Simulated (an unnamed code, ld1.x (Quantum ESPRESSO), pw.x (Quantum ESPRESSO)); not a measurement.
# Equation-of-state test of one TM potential (Zr (Z = 40))

zirconium (Zr), norm-conserving Troullier–Martins (Kleinman–Bylander form), made with ld1.x (Quantum ESPRESSO) 7.5 (PBE, scalar-relativistic). Core [Kr], reference 4d2.5 5s1.5 5p0. Waves: 5p (bound, empty): rc 4.15 bohr; 4d (bound): rc 1.85 bohr; 5s (bound): rc 3.15 bohr. Local part: the s channel. Core correction: Bessel-smoothed model core inside 1.10 bohr.

Crystal test: fcc Zr in pw.x 7.5, no spin, 13³ k-points, Fermi–Dirac smearing 0.01 Ry, cutoffs 50/200 Ry. The reference is all-electron LAPW (unnamed code) with the same functional, mesh and smearing; V0 and B0 come from Birch–Murnaghan fits to the pressures at five volumes. Errors are pseudo minus all-electron; Δ is the rms difference of the E(V) curves that follow from these fits, minima aligned, over ±6 % about the mean V0. Mesh and smearing are coarse, so the numbers serve the comparison and aren't converged zero-temperature values; the lattice is a test structure that the element need not adopt.

| V (Å³/atom) | P all-electron (GPa) | P pseudo (GPa) |
| --- | --- | --- |
| 22.068 | 5.32 | 10.19 |
| 22.648 | 2.68 | 7.02 |
| 23.229 | 0.31 | 4.17 |
| 23.810 | -1.83 | 1.62 |
| 24.390 | -3.75 | -0.67 |

All-electron: a0 = 4.534 Å (V0 = 23.31 Å³/atom), B0 = 89.0 GPa.

Pseudopotential: mean pressure error (GPa): +3.92; a0 (Å): 4.592; a0 error (%): +1.28; B0 error (%): +4.9; Δ (meV/atom): 18.3. The largest radius (4.15 bohr) exceeds half the bond length (3.03 bohr), so the spheres overlap, which is one possible source of error among others. This is a poor potential for the solid.

Problem. At the middle volume, how do free energy and pressure move when the wave cutoff is lowered (ecutrho kept at four times it)?

Solution.

| cutoff (Ry) | shift of F (meV/atom) | shift of P (GPa) |
| --- | --- | --- |
| 22 | +553.5 | -12.45 |
| 30 | +74.1 | -2.64 |
| 40 | +2.8 | -0.20 |

The run at the middle volume (84 k-points, 9 iterations) took about 10 s on one core of a shared host (Neoverse-V1, 32 threads, 247 GiB, load 17).
